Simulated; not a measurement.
The elements of this relaxed trial crystal are hidden behind letters.

```
lattice vectors (Å)
   7.4014    0.0000    0.0000
   0.0000    8.1513    0.0000
   0.0000    0.0000    7.0599
fractional positions
X 0.8528 0.1386 0.4240
X 0.8528 0.8614 0.9240
X 0.1472 0.8614 0.5760
X 0.1472 0.1386 0.0760
X 0.6472 0.3614 0.9240
X 0.3528 0.6386 0.0760
X 0.6472 0.6386 0.4240
X 0.3528 0.3614 0.5760
Z 0.1920 0.8667 0.9246
Z 0.8080 0.1333 0.0754
Z 0.1920 0.1333 0.4246
Z 0.8080 0.8667 0.5754
Z 0.3080 0.6333 0.4246
Z 0.3080 0.3667 0.9246
Z 0.6920 0.3667 0.5754
Z 0.6920 0.6333 0.0754
```

Theory: DFT PBE, scalar-relativistic, plane waves, PAW. Plane waves to 420 eV, a 4×4×4 mesh through Γ for the 16-atom cell and 0.02 eV Gaussian smearing; no spin polarisation.

| Item | Value |
| --- | --- |
| Space group | Pbcn (No. 60) |
| Conventional cell | a = 7.401 Å, b = 8.151 Å, c = 7.060 Å |
| Volume per atom | 26.62 Å³ |
| Density | 3.18 g/cm³ |
| Energy over the elements | −0.354 eV/atom |
| Gap on the 4×4×4 mesh of the 16-atom cell | 1.74 eV |

Energies are uncorrected and count from the elements' standard states at the same level.

Problem. X is a p-block element of period 3 and Z is a p-block element of period 4. Which elements are they?

Solution. X = Al, Z = As, so the formula is AlAs. Density times volume gives a mean mass of 3.18 × 26.62/1.6605 = 51.0 u per atom, and this set has 51.0 u. Around Al lie 4 As at 2.45–2.51 Å; As is surrounded by 4 Al at 2.45–2.51 Å. Other sets within the hints have nearly the same mass, so mass alone doesn't settle it; this one was computed.

Kohn–Sham gaps at this level usually fall short of measured ones. A structure relaxed within its symmetry needn't be a true minimum.

Wall times with 16 atoms in the input, where recorded: PBE single point, 41 s; PBE cell relaxation (2 runs), 5 to 10 min each. They ran on one thread of Arm Neoverse V1. Launch command: `dft run input.yaml --threads 1 --pin off --max-ram 2560MiB --backend cpu --events-out ev --progress --plain --runs-dir out`. This isn't a like-for-like benchmark. The hosts were shared, and the program was a development build.
